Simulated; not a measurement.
Theory: DFT PBE, scalar-relativistic, plane waves, PAW. All cells share a 420 eV cutoff and Γ-centred k meshes spaced at most about 0.3 Å⁻¹ (about 0.25 or finer for metals, 2π included). No spin polarisation.

These are static total energies at zero pressure.

Two forms of Ge3As2 were relaxed alike.

A. Space group Pm (No. 6), monoclinic, a = 5.131 Å, b = 3.768 Å, c = 6.068 Å, β = 104.7°. Ge on its first site has 1 As at 2.56 Å and 4 Ge at 2.57–2.68 Å; Ge on its second site is surrounded by 3 Ge at 2.64–2.68 Å, 3 As at 2.98–3.00 Å, 1 Ge at 3.33 Å and 1 As at 3.52 Å; Ge on its third site has 1 As at 2.51 Å and 3 Ge at 2.57–2.64 Å; As on its first site is surrounded by 2 As at 2.55 Å, 1 Ge at 2.56 Å and 2 Ge at 3.00 Å; As on its second site has 1 Ge at 2.51 Å, 2 As at 2.55 Å and 1 Ge at 2.98 Å.

B. Space group Imm2 (No. 44), orthorhombic, a = 3.855 Å, b = 12.192 Å, c = 4.899 Å. Around Ge on a site of symmetry m lie 3 As at 2.54–2.56 Å and 2 Ge at 2.95 Å; Ge on a site of symmetry mm2 is surrounded by 2 As at 2.66 Å and 4 Ge at 2.95 Å; As is surrounded by 4 Ge at 2.54–2.66 Å.

Question: Which is lower in energy, and by how much?

Answer: B is lower, by 28 meV/atom. A has space group Pm (No. 6), 22.7 Å³/atom and no gap on its mesh; B has space group Imm2 (No. 44), 23.0 Å³/atom and no gap. Counting As atoms around Ge (those within 1.25 times the shortest such distance or 1.15 times the sum of covalent radii; a plus sign parts nearer from farther groups; the shortest distance is added where it is long for a bond; a slash parts the counts of unlike sites), A has Ge 1/3+1 from 3.0 Å and B has Ge 2/3. A holds Ge–Ge nets (shortest 2.57 Å) and As–As chains (shortest 2.55 Å); in B the shortest Ge–Ge distance is 2.95 Å, near bonding range too and the shortest As–As distance is 3.77 Å. Even the lower one lies +0.12 eV/atom against the reference forms of the elements (uncorrected), so neither is stable at this level. Both come from invented guesses.

For metals, differences of a few meV/atom aren't resolved. The zero gap of Imm2 may come from the functional, which often closes small gaps. Cells relaxed within their symmetry can be saddle points.
